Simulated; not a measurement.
**ZnCdSe2: how the settings move a single-point run**

Question: which choices in the input matter for ZnCdSe2? The cell is built on a prototype (ordering on zincblende) and needn't be the phase found in nature.

Computed with an electronic-structure code (reference: DFT, HSE06, plane waves, PAW, unless a step's input says otherwise).

3 further runs of the same task are left out: 3 that didn't finish.

## Step 1: Starting point

It takes space group P-4m2 (No. 115, tetragonal). The conventional cell has a = 4.151 Å, b = 4.151 Å, c = 5.955 Å, α = 90.00°, β = 90.00°, γ = 90.00°. Zn (site symmetry -4m2) is surrounded by 4 Se at 2.47 Å. Se (site symmetry 2mm) has 2 Zn at 2.47 Å and 2 Cd at 2.64 Å as nearest neighbours. Around Cd (site symmetry -4m2) lie 4 Se at 2.64 Å.

Coordinates:

```xyz
4
Lattice="4.1506 0.0000 0.0000 0.0000 4.1506 0.0000 0.0000 0.0000 5.9548" Properties=species:S:1:pos:R:3 pbc="T T T"
Zn    0.0000    0.0000    0.0000
Se    0.0000    2.0753    1.3470
Cd    2.0753    2.0753    2.9774
Se    2.0753    0.0000    4.6078
```

## Step 2: Reference

Contents of input.yaml:

```yaml
crystal:
  lattice:
    - [4.1506020747, 0.0, 0.0]
    - [0.0, 4.1506020747, 0.0]
    - [0.0, 0.0, 5.9547743167]
  atoms:
    - { symbol: Zn, position: [0.0, 0.0, 0.0] }
    - { symbol: Se, position: [0.0, 0.5, 0.2262045898] }
    - { symbol: Cd, position: [0.5, 0.5, 0.5] }
    - { symbol: Se, position: [0.5, 0.0, 0.7737954102] }
kpoints:
  mp_grid: { grid: [4, 4, 2] }
hamiltonian:
  xc: hse06
scf:
  occupations: { method: fixed }
  n_extra_bands: 5
output:
  forces: true
  stress: true
  eigenvalues: true
```

Run with:

```sh
dft run input.yaml --threads 4 --pin off --max-ram 3686MiB --backend cpu --events-out ev --progress --plain --runs-dir out
```

What it wrote (excerpt; [...] marks lines left out):

```text
Warning: output.stress: scf.convergence.dr2_threshold = 1e-7 eV (the SCF's general default) is looser than the 4e-10 eV advised for a printed stress (1e-10 eV for each atom of the cell: 4). What an SCF threshold leaves in a stress goes as its square root, and in the free energy as the [...]
Warning: output.stress: scf.exx.energy_threshold = 1e-6 eV is looser than the 4e-8 eV advised for a stress under a hybrid functional (1e-8 eV for each atom of the cell: 4). Every SCF of the exchange loop can meet its threshold on dr2 while the loop round them stops early: no threshold on [...]
Warning: RAYON_NUM_THREADS=4 ignored (pool sized by the plan → 4); use --threads N
scf.n_extra_bands = 5 over 32 filled bands (N_el = 64.0): the run solves 37 bands
[...]
Pseudopotentials: kind: paw
Pseudopotential: Zn, paw, valence charge 12, recommended cutoff 420 eV (normal), Zn.paw
Pseudopotential: Se, paw, valence charge 16, recommended cutoff 420 eV (normal), Se.paw
Pseudopotential: Cd, paw, valence charge 20, recommended cutoff 420 eV (normal), Cd.paw
Functional definition: HSE06
[...]
davidson cushion auto → on  (no smearing: the cushion is to keep the highest requested band from converging to the state above it; pin scf.eigensolver.cushion to override)
Crystal: 4 atoms, lattice volume = 102.586 Å³
Basis set: ecut = 420 eV, 1971 PW (Γ), exchange–correlation on 60×60×80 points (8 copies of the dense FFT grid, shifted against one another)
Bands: 37, of which v1, the nominal top of the filled ones, is band 32 counted from 1 (31 counted from 0)
Symmetry: 8 space group operations
Space group: P-4m2 (ITA 115), of the structure as read, at distance tolerance 4.7e-5 Å
k-points: 12 of 32
[...]
SCF 1 stopped early in 3 iterations: F = -22514.215021 eV  dr2 = 2.09e-5
[...]
Frozen-core exchange: fock
[...]
SCF 2 stopped early in 7 iterations: F = -22521.228416 eV  dr2 = 2.08e-6
[...]
hybrid outer 1: dexx = +2.310e-2 eV, tail = 1.46e-4 eV
[...]
Frozen-core exchange: fock
[...]
hybrid outer 2: dexx = +1.784e-6 eV, tail = 7.12e-8 eV, Δε = 3.66e-3 eV (about 1.24e-4 eV left of the loop's levels), ΔF = 7.21e-3 eV/Å (tail 1.14e-3)
[...]
Frozen-core exchange: fock
[...]
SCF iter   2: F=-22521.228307 eV  HF=-22521.228307 eV  |F-HF|=1.38e-10  |Δ(HF+E_count)|=   1.42e-9  Δρ=8.58e-7  dr2=3.59e-10  ethr=4.88e-12  ⟨swp⟩=4.0  Hψ=1532  notcnv=0
[...]
hybrid outer 3: dexx = +7.852e-10 eV, tail = 9.63e-10 eV, Δε = 1.62e-4 eV (about 3.46e-5 eV left of the loop's levels), ΔF = 6.81e-5 eV/Å (tail 1.66e-4)
the search or the solves at the SCF's close seem to have found levels that the self-consistency loop had missed (the run counts 1). By its estimate they hold under 1e-12 electrons; where the run keeps them, the occupations were computed again with them
hybrid SCF converged: 3 outer / 15 inner (+3 warm-up), last move |dexx| = 7.85e-10 eV, tail = 9.63e-10 eV
Stability not checked: this state was not tested for a lower state beside it, because the functional holds exact exchange (a hybrid, or Hartree-Fock), whose exchange loop this test does not read (fock_operator; see scf.lower_state_search)
Free energy (F): -22521.228307 eV
Frozen-core exchange: fock
[...]
E sigma→0 (E₀):  -22521.228307 eV
Fermi energy:    6.492771 eV
[...]
--- Forces (eV/Å), atoms counted from 1 ---
  atom   1  Zn     0.00000000     0.00000000     0.00000000
  atom   2  Se     0.00000000     0.00000000     0.08533621
  atom   3  Cd    -0.00000000     0.00000000     0.00000000
  atom   4  Se     0.00000000     0.00000000    -0.08533621
[...]
--- Stress (GPa, compression-positive) ---
        0.810529       0.000000      -0.000000
        0.000000       0.810529       0.000000
       -0.000000       0.000000       0.473020
  P = ⅓ Tr σ = 0.6980 GPa (6.980 kbar)
--- Band table (eV; the first three rows and the last of 12) ---
[...]
```

It took 41 s on 4 threads of Arm Neoverse N1, shared host; peak memory 1.4 GiB.

## Step 3: Changing settings: mp_grid.grid [4, 4, 4], xc r2scan

Edit input.yaml of step 2 so:

```diff
@@ -11,5 +11,5 @@
 kpoints:
-  mp_grid: { grid: [4, 4, 2] }
+  mp_grid: { grid: [4, 4, 4] }
 hamiltonian:
-  xc: hse06
+  xc: r2scan
 scf:
```

Run with:

```sh
dft run input.yaml --threads 4 --pin off --max-ram 3686MiB --backend cpu --events-out ev --progress --plain --runs-dir out
```

What it wrote (excerpt; [...] marks lines left out):

```text
Warning: RAYON_NUM_THREADS=4 ignored (pool sized by the plan → 4); use --threads N
scf.n_extra_bands = 5 over 32 filled bands (N_el = 64.0): the run solves 37 bands
[...]
[... 1 set-up line as earlier in the session ...]
Pseudopotential: Zn, paw, valence charge 12, recommended cutoff 500 eV (meta_gga), Zn.paw
Pseudopotential: Se, paw, valence charge 16, recommended cutoff 500 eV (meta_gga), Se.paw
Pseudopotential: Cd, paw, valence charge 20, recommended cutoff 500 eV (meta_gga), Cd.paw
Functional definition: r2SCAN
[...]
Crystal: 4 atoms, lattice volume = 102.586 Å³
Basis set: ecut = 500 eV, 2597 PW (Γ), exchange–correlation on 128×128×180 points (64 copies of the dense FFT grid, shifted against one another)
Bands: 37, of which v1, the nominal top of the filled ones, is band 32 counted from 1 (31 counted from 0)
[... 2 set-up lines as earlier in the session ...]
k-points: 18 of 64 (time reversal used)
[...]
SCF iter   1: F=—  HF=-22553.238230 eV  |F-HF|=—  |Δ(HF+E_count)|=         —  Δρ=1.05e-2  dr2=5.73e-2  dr2_τ=2.09e-2  ethr=1.77e-3  ⟨swp⟩=5.0  Hψ=2118  notcnv=0  defer=47
[...]
SCF iter   8: F=-22553.242349 eV  HF=-22553.242349 eV  |F-HF|=2.22e-9  |Δ(HF+E_count)|=   2.13e-7  Δρ=7.90e-6  dr2=6.82e-8  dr2_τ=8.54e-10  ethr=1.56e-10  ⟨swp⟩=9.2  Hψ=3261  notcnv=0
[...]
SCF converged after 8 iterations
Free energy (F): -22553.242349 eV
[...]
E sigma→0 (E₀):  -22553.242349 eV
Fermi energy:    6.797269 eV
[...]
--- Forces (eV/Å), atoms counted from 1 ---
  atom   1  Zn    -0.00000000     0.00000000     0.00000000
  atom   2  Se     0.00000000     0.00000000    -0.00461926
  atom   3  Cd    -0.00000000     0.00000000     0.00000000
  atom   4  Se     0.00000000     0.00000000     0.00461926
[...]
--- Stress (GPa, compression-positive) ---
        0.120770       0.000000      -0.000000
        0.000000       0.120770       0.000000
       -0.000000       0.000000      -0.071572
  P = ⅓ Tr σ = 0.0567 GPa (0.567 kbar)
--- Band table (eV; the first three rows and the last of 18) ---
[...]
```

Run time: 7.5 s. Hardware: 4 threads of Arm Neoverse N1, shared host; peak memory 0.57 GiB.

Total energies don't compare across a change of functional; the pressure goes from 0.7 to 0.1 GPa, the gap on the mesh goes from 1.81 to 1.30 eV and the largest force goes from 0.09 to 0.00 eV/Å. The k-point mesh changed too. Cost: 8 SCF cycles against 18, 7.5 s against 41 s.

## Step 4: Changing settings: exchange pbe, correlation pbe, coeff 0.35, omega 0.5

Edit input.yaml of step 2 so:

```diff
@@ -13,3 +13,3 @@
 hamiltonian:
-  xc: hse06
+  xc: { exchange: pbe, correlation: pbe, exx: { coeff: 0.35, omega: 0.5 } }
 scf:
```

Run with:

```sh
dft run input.yaml --threads 4 --pin off --max-ram 3686MiB --backend cpu --events-out ev --progress --plain --runs-dir out
```

What it wrote (excerpt; [...] marks lines left out):

```text
Warning: output.stress: scf.convergence.dr2_threshold = 1e-7 eV (the SCF's general default) is looser than the 4e-10 eV advised for a printed stress (1e-10 eV for each atom of the cell: 4). What an SCF threshold leaves in a stress goes as its square root, and in the free energy as the [...]
Warning: output.stress: scf.exx.energy_threshold = 1e-6 eV is looser than the 4e-8 eV advised for a stress under a hybrid functional (1e-8 eV for each atom of the cell: 4). Every SCF of the exchange loop can meet its threshold on dr2 while the loop round them stops early: no threshold on [...]
Warning: RAYON_NUM_THREADS=4 ignored (pool sized by the plan → 4); use --threads N
scf.n_extra_bands = 5 over 32 filled bands (N_el = 64.0): the run solves 37 bands
[...]
[... 4 set-up lines as earlier in the session ...]
Functional definition: unnamed
[...]
Frozen-core exchange: fock
[...]
SCF iter   2: F=-22523.519805 eV  HF=-22523.519805 eV  |F-HF|=8.99e-10  |Δ(HF+E_count)|=   2.36e-9  Δρ=1.66e-6  dr2=1.59e-9  ethr=1.79e-11  ⟨swp⟩=4.0  Hψ=1535  notcnv=0
[...]
hybrid outer 3: dexx = +3.331e-9 eV, tail = 4.17e-9 eV, Δε = 3.68e-4 eV (about 8.35e-5 eV left of the loop's levels), ΔF = 5.06e-5 eV/Å (tail 3.30e-4)
hybrid SCF converged: 3 outer / 16 inner (+3 warm-up), last move |dexx| = 3.33e-9 eV, tail = 4.17e-9 eV
Stability not checked: this state was not tested for a lower state beside it, because the functional holds exact exchange (a hybrid, or Hartree-Fock), whose exchange loop this test does not read (fock_operator; see scf.lower_state_search)
Free energy (F): -22523.519805 eV
Frozen-core exchange: fock
[...]
E sigma→0 (E₀):  -22523.519805 eV
Fermi energy:    6.628660 eV
[...]
--- Forces (eV/Å), atoms counted from 1 ---
  atom   1  Zn    -0.00000000     0.00000000     0.00000000
  atom   2  Se     0.00000000     0.00000000     0.09269324
  atom   3  Cd    -0.00000000     0.00000000     0.00000000
  atom   4  Se     0.00000000     0.00000000    -0.09269324
[...]
--- Stress (GPa, compression-positive) ---
        1.174806       0.000000      -0.000000
        0.000000       1.174806       0.000000
       -0.000000       0.000000       0.818707
  P = ⅓ Tr σ = 1.0561 GPa (10.561 kbar)
--- Band table (eV; the first three rows and the last of 12) ---
[...]
```

Wall time 42 s (4 threads of Arm Neoverse N1, shared host); peak memory 1.4 GiB.

A change of functional puts the total energy on another scale; the pressure goes from 0.7 to 1.1 GPa and the gap on the mesh goes from 1.81 to 1.59 eV.

## Step 5: Changed: exchange pbe, correlation pbe, coeff 0.2, omega 0.1

Edit input.yaml of step 2 so:

```diff
@@ -13,3 +13,3 @@
 hamiltonian:
-  xc: hse06
+  xc: { exchange: pbe, correlation: pbe, exx: { coeff: 0.2, omega: 0.1 } }
 scf:
```

Run with:

```sh
dft run input.yaml --threads 4 --pin off --max-ram 3686MiB --backend cpu --events-out ev --progress --plain --runs-dir out
```

What it wrote (excerpt; [...] marks lines left out):

```text
Warning: output.stress: scf.convergence.dr2_threshold = 1e-7 eV (the SCF's general default) is looser than the 4e-10 eV advised for a printed stress (1e-10 eV for each atom of the cell: 4). What an SCF threshold leaves in a stress goes as its square root, and in the free energy as the [...]
Warning: output.stress: scf.exx.energy_threshold = 1e-6 eV is looser than the 4e-8 eV advised for a stress under a hybrid functional (1e-8 eV for each atom of the cell: 4). Every SCF of the exchange loop can meet its threshold on dr2 while the loop round them stops early: no threshold on [...]
Warning: RAYON_NUM_THREADS=4 ignored (pool sized by the plan → 4); use --threads N
scf.n_extra_bands = 5 over 32 filled bands (N_el = 64.0): the run solves 37 bands
[...]
[... 5 set-up lines as earlier in the session ...]
[...]
the search or the solves at the SCF's close seem to have found levels that the self-consistency loop had missed (the run counts 1). By its estimate they hold under 1e-12 electrons; where the run keeps them, the occupations were computed again with them
hybrid SCF converged: 2 outer / 13 inner (+3 warm-up), last move |dexx| = 7.94e-7 eV, tail = 2.82e-8 eV
Stability not checked: this state was not tested for a lower state beside it, because the functional holds exact exchange (a hybrid, or Hartree-Fock), whose exchange loop this test does not read (fock_operator; see scf.lower_state_search)
Free energy (F): -22519.852094 eV
Frozen-core exchange: fock
[...]
E sigma→0 (E₀):  -22519.852094 eV
Fermi energy:    6.486405 eV
[...]
--- Forces (eV/Å), atoms counted from 1 ---
  atom   1  Zn     0.00000000     0.00000000     0.00000000
  atom   2  Se    -0.00000000     0.00000000     0.07410223
  atom   3  Cd     0.00000000     0.00000000     0.00000000
  atom   4  Se     0.00000000     0.00000000    -0.07410223
[...]
--- Stress (GPa, compression-positive) ---
        0.900297       0.000000      -0.000000
        0.000000       0.900297       0.000000
       -0.000000       0.000000       0.575005
  P = ⅓ Tr σ = 0.7919 GPa (7.919 kbar)
--- Band table (eV; the first three rows and the last of 12) ---
[...]
```

Wall time 37 s (4 threads of Arm Neoverse N1, shared host); peak memory 1.4 GiB.

Total energies don't compare across a change of functional; pressure, gap, moments and forces, where computed, barely move.

## Step 6: Changed: occupations.method fermi_dirac, occupations.width 0.2

Edit input.yaml of step 2 so:

```diff
@@ -15,3 +15,3 @@
 scf:
-  occupations: { method: fixed }
+  occupations: { method: fermi_dirac, width: 0.2 }
   n_extra_bands: 5
```

Run with:

```sh
dft run input.yaml --threads 4 --pin off --max-ram 3686MiB --backend cpu --events-out ev --progress --plain --runs-dir out
```

What it wrote (excerpt; [...] marks lines left out):

```text
Warning: output.stress: scf.convergence.dr2_threshold = 1e-7 eV (the SCF's general default) is looser than the 4e-10 eV advised for a printed stress (1e-10 eV for each atom of the cell: 4). What an SCF threshold leaves in a stress goes as its square root, and in the free energy as the [...]
Warning: output.stress: scf.exx.energy_threshold = 1e-6 eV is looser than the 4e-8 eV advised for a stress under a hybrid functional (1e-8 eV for each atom of the cell: 4). Every SCF of the exchange loop can meet its threshold on dr2 while the loop round them stops early: no threshold on [...]
Warning: RAYON_NUM_THREADS=4 ignored (pool sized by the plan → 4); use --threads N
scf.n_extra_bands = 5 over 32 filled bands (N_el = 64.0): the run solves 37 bands
[...]
[... 5 set-up lines as earlier in the session ...]
[...]
Crystal: 4 atoms, lattice volume = 102.586 Å³
[...]
SCF iter   3: F=-22521.228885 eV  HF=-22521.228885 eV  |F-HF|=6.91e-11  |Δ(HF+E_count)|=  9.28e-10  Δρ=3.67e-7  dr2=8.85e-11  ethr=1.78e-12 (applied; sched 1.00e-12)  ⟨swp⟩=3.0  Hψ=948  notcnv=0
[...]
hybrid outer 3: dexx = +1.200e-9 eV, tail = 2.51e-10 eV, Δε = 1.49e-4 eV (about 1.51e-5 eV left of the loop's levels), ΔF = 5.99e-5 eV/Å (tail 1.32e-4)
hybrid SCF converged: 3 outer / 17 inner (+8 warm-up), last move |dexx| = 1.20e-9 eV, tail = 2.51e-10 eV
Stability not checked: this state was not tested for a lower state beside it, because the functional holds exact exchange (a hybrid, or Hartree-Fock), whose exchange loop this test does not read (fock_operator; see scf.lower_state_search)
Free energy (F): -22521.228885 eV
Frozen-core exchange: fock
[...]
E sigma→0 (E₀):  -22521.227157 eV
Entropy (-TS):   -0.003456 eV (-0.864 meV/atom)
Fermi energy:    7.550998 eV
[...]
--- Forces (eV/Å), atoms counted from 1 ---
  atom   1  Zn     0.00000000     0.00000000     0.00000000
  atom   2  Se     0.00000000     0.00000000     0.08497439
  atom   3  Cd    -0.00000000     0.00000000     0.00000000
  atom   4  Se    -0.00000000     0.00000000    -0.08497439
[...]
--- Stress (GPa, compression-positive) ---
        0.817883       0.000000      -0.000000
        0.000000       0.817883       0.000000
       -0.000000       0.000000       0.484094
  P = ⅓ Tr σ = 0.7066 GPa (7.066 kbar)
--- Band table (eV; the first three rows and the last of 12) ---
[...]
```

It took 43 s on 4 threads of Arm Neoverse N1, shared host; peak memory 1.4 GiB.

Changing the smearing leaves the energy as it was (+0.3 meV/atom). Cost: 25 SCF cycles against 18.

## Step 7: The same system, input altered

Edit input.yaml of step 2 so:

```diff
@@ -17,2 +17,4 @@
   n_extra_bands: 5
+  convergence: { dr2_threshold: 0.0001 }
+  max_iter: 73
 output:
```

Run with:

```sh
dft run input.yaml --threads 4 --pin off --max-ram 3686MiB --backend cpu --events-out ev --progress --plain --runs-dir out
```

What it wrote (excerpt; [...] marks lines left out):

```text
Warning: scf.convergence.dr2_threshold = 1e-4 eV is looser than this run's default, which is 1e-7 eV or tighter. The error in the forces grows as the threshold's square root, so leave the key out unless less accurate forces are enough
Warning: output.stress: scf.convergence.dr2_threshold = 1e-4 eV is looser than the 4e-10 eV advised for a printed stress (1e-10 eV for each atom of the cell: 4). What an SCF threshold leaves in a stress goes as its square root, and in the free energy as the threshold itself, and one [...]
Warning: output.stress: scf.exx.energy_threshold = 1e-6 eV is looser than the 4e-8 eV advised for a stress under a hybrid functional (1e-8 eV for each atom of the cell: 4). Every SCF of the exchange loop can meet its threshold on dr2 while the loop round them stops early: no threshold on [...]
Warning: RAYON_NUM_THREADS=4 ignored (pool sized by the plan → 4); use --threads N
scf.n_extra_bands = 5 over 32 filled bands (N_el = 64.0): the run solves 37 bands
[...]
[... 4 set-up lines as earlier in the session ...]
[...]
hybrid outer 3: dexx = +1.146e-9 eV, tail = 1.25e-9 eV, Δε = 1.88e-4 eV (about 2.95e-5 eV left of the loop's levels), ΔF = 1.53e-4 eV/Å (tail 1.42e-4)
the search or the solves at the SCF's close seem to have found levels that the self-consistency loop had missed (the run counts 1). By its estimate they hold under 1e-12 electrons; where the run keeps them, the occupations were computed again with them
hybrid SCF converged: 3 outer / 15 inner (+4 warm-up), last move |dexx| = 1.15e-9 eV, tail = 1.25e-9 eV
Stability not checked: this state was not tested for a lower state beside it, because the functional holds exact exchange (a hybrid, or Hartree-Fock), whose exchange loop this test does not read (fock_operator; see scf.lower_state_search)
Free energy (F): -22521.228307 eV
Frozen-core exchange: fock
[...]
E sigma→0 (E₀):  -22521.228307 eV
Fermi energy:    6.492776 eV
[...]
--- Forces (eV/Å), atoms counted from 1 ---
  atom   1  Zn     0.00000000     0.00000000     0.00000000
  atom   2  Se    -0.00000000     0.00000000     0.08533070
  atom   3  Cd    -0.00000000     0.00000000     0.00000000
  atom   4  Se     0.00000000     0.00000000    -0.08533070
[...]
--- Stress (GPa, compression-positive) ---
        0.810498       0.000000      -0.000000
        0.000000       0.810498       0.000000
       -0.000000       0.000000       0.473011
  P = ⅓ Tr σ = 0.6980 GPa (6.980 kbar)
--- Band table (eV; the first three rows and the last of 12) ---
[...]
```

Wall time 41 s (4 threads of Arm Neoverse N1, shared host); peak memory 1.4 GiB.

## Step 8: A look at that input

The run converged and reported no error, with warnings (force scf threshold loose, stress exchange threshold loose, stress scf threshold loose). Its log warns: «scf.convergence.dr2_threshold = 1e-4 eV is looser than this run's default, which is 1e-7 eV or tighter. The error in the forces grows as the threshold's square root ...»

The threshold asked is loose, but the program put off the close and ended at dr2 = 3.6e-10, so little accuracy was lost here.

The way back: delete scf.convergence.dr2_threshold (the default then holds).

With the changed convergence setting the energy agrees within 0.5 meV/atom. Cost: 19 SCF cycles against 18.

## Step 9: Side by side

```
                                                     run     ending        energy change  pressure (GPa)  gap (eV)  force (eV/Å)  cycles   time
                                               reference  converged                    0             0.7      1.81          0.09      18   41 s
                    1: mp_grid.grid [4, 4, 4], xc r2scan  converged       not comparable             0.1      1.30          0.00       8  7.5 s
 2: exchange pbe, correlation pbe, coeff 0.35, omega 0.5  converged       not comparable             1.1      1.59          0.09      19   42 s
  3: exchange pbe, correlation pbe, coeff 0.2, omega 0.1  converged       not comparable             0.8      1.83          0.07      16   37 s
4: occupations.method fermi_dirac, occupations.width 0.2  converged  +0.3 meV/atom (σ→0)             0.7      1.81          0.08      25   43 s
                                 5: dr2_threshold 0.0001  converged         0.0 meV/atom             0.7      1.81          0.09      19   41 s
```

Residual by cycle in the longest SCF loop of each run; runs are numbered as in the table. The quantity is the density residual dr2, in eV.

```
cycle  reference    run 1    run 2    run 3    run 4    run 5
    1      0.112   0.0573    0.191    0.076  0.00246   1.3e-4
    2    0.00835  0.00545   0.0113  0.00623   9.0e-4   4.2e-6
    3    0.00542  0.00377  0.00789   0.0037   2.9e-5   1.0e-6
    4    0.00109   1.4e-4  0.00142   7.7e-4   6.3e-6   1.1e-6
    5     9.1e-5   3.2e-5   1.4e-4   5.7e-5   4.9e-7   2.5e-8
    6     1.6e-4   2.4e-6   2.8e-4   9.7e-5   5.1e-8   1.5e-8
    7     2.1e-6   3.5e-7   3.8e-6   1.7e-6   2.4e-9   9.6e-9
    8          -   6.8e-8        -        -  5.8e-11  3.6e-10
```

What this shows: Of the variants the dearest is «occupations.method fermi_dirac, occupations.width 0.2» (43 s), the cheapest «mp_grid.grid [4, 4, 4], xc r2scan» (7.5 s), on a shared host.
